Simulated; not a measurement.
Put In2SiS in P6/mmm (No. 191): In on 2d; Si on 1b; S on 1a.

Level of theory: DFT PBE, scalar-relativistic, plane waves, PAW. Cutoff 420 eV, Γ-centred mesh, Gaussian smearing, no spin polarisation.

Formation energies are uncorrected and refer to the elements' standard structures at the same level.

**Question.** Predict the relaxed structure.

**Answer.**

Space group P6/mmm (No. 191). a = 5.251 Å, b = 5.251 Å, c = 4.657 Å, α = 90.00°, β = 90.00°, γ = 120.00°
| atom | site | symmetry | x | y | z |
| --- | --- | --- | --- | --- | --- |
| In | 2d | -6m2 | 0.3333 | 0.6667 | 0.5000 |
| Si | 1b | 6/mmm | 0.0000 | 0.0000 | 0.5000 |
| S | 1a | 6/mmm | 0.0000 | 0.0000 | 0.0000 |

Around In lie 3 In at 3.03 Å and 3 Si at 3.03 Å; around Si lie 2 S at 2.33 Å and 6 In at 3.03 Å; around S lie 2 Si at 2.33 Å. Another local minimum with the same sites may exist.

**Question.** And its energy and gap?

**Answer.** The energy over the elements is +0.25 eV/atom. The gap on the 12×12×10 mesh of the 4-atom cell is 0 eV (a metal). It can't be a ground state, since the elements alone are lower.

The last run used Gaussian smearing of 0.10 eV. The reference form of S is held partly by dispersion forces, which this level lacks. A structure relaxed within its symmetry needn't be a true minimum. Another cell of In2SiS relaxed alike, in P4/mmm, lies 288 meV/atom lower, so this cell isn't the stable form at this level.

Wall time of the runs with 4 atoms in the input, where recorded: PBE single point, 2.4 s; PBE cell relaxation (3 runs), 36 to 65 s each. They ran on one thread of Arm Neoverse V2. Launch command: `dft run input.yaml --threads 1 --pin off --max-ram 2560MiB --backend cpu --events-out ev --progress --plain --runs-dir out`. Each time covers all that its run computed. The hosts were shared, and the program was a development build.
